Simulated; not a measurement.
Structures of CdS$_{2}$: which is lowest?

Plane-wave DFT with scalar-relativistic PAW potentials, cutoff 500 eV, Γ-centred meshes chosen by cell and gap, Gaussian smearing with energies taken to zero width. Every cell was relaxed (cell and atoms) in a run of its own, within the symmetry of its start. Functional: r2SCAN.

Relaxed structures (starts from databases or built by putting these elements on another compound's sites):
A. Fm-3m, 3 atoms in the computed cell, a = 6.359 Å; sites (symmetry × multiplicity) Cd m-3m × 4, S -43m × 8; start: built
B. P6/mmm, 3 atoms in the computed cell, a = 4.376 Å, c = 3.531 Å; sites (symmetry × multiplicity) Cd 6/mmm × 1, S -6m2 × 2; start: built

Rank them by energy. Could pressure change the order?

| structure | group | E − E(lowest) (meV/atom) | V (Å³/atom) | gap on mesh (eV) |
| --- | --- | --- | --- | --- |
| A | Fm-3m | 0.0 | 21.43 | 0.00 |
| B | P6/mmm | 236 | 19.52 | 0.00 |

A is lowest, 236 meV/atom under B. B is denser by 1.91 Å³/atom, so pressure favours it: ΔE/ΔV, with ΔE in eV and 1 eV/Å³ = 160.2 GPa, gives about 20 GPa for equal enthalpy if both cells were rigid; at such pressures compression changes ΔV much, so this is a scale only. Other structures may lie lower than all of these, and vibrations aren't counted.

Spin polarisation was left out, and a magnetic state may lie lower.

Time and hardware: of two timed runs behind this (r2SCAN cell relaxation; inputs of 3 atoms), the shorter needed 15 s of wall time and the longer 27 s, on one thread of AMD EPYC 9B45 (Zen 5). Launch command: `dft run input.yaml --threads 1 --pin off --max-ram 2560MiB --backend cpu --events-out ev --progress --plain --runs-dir out`. The hosts were shared, so the times are rough. The program was a development build.
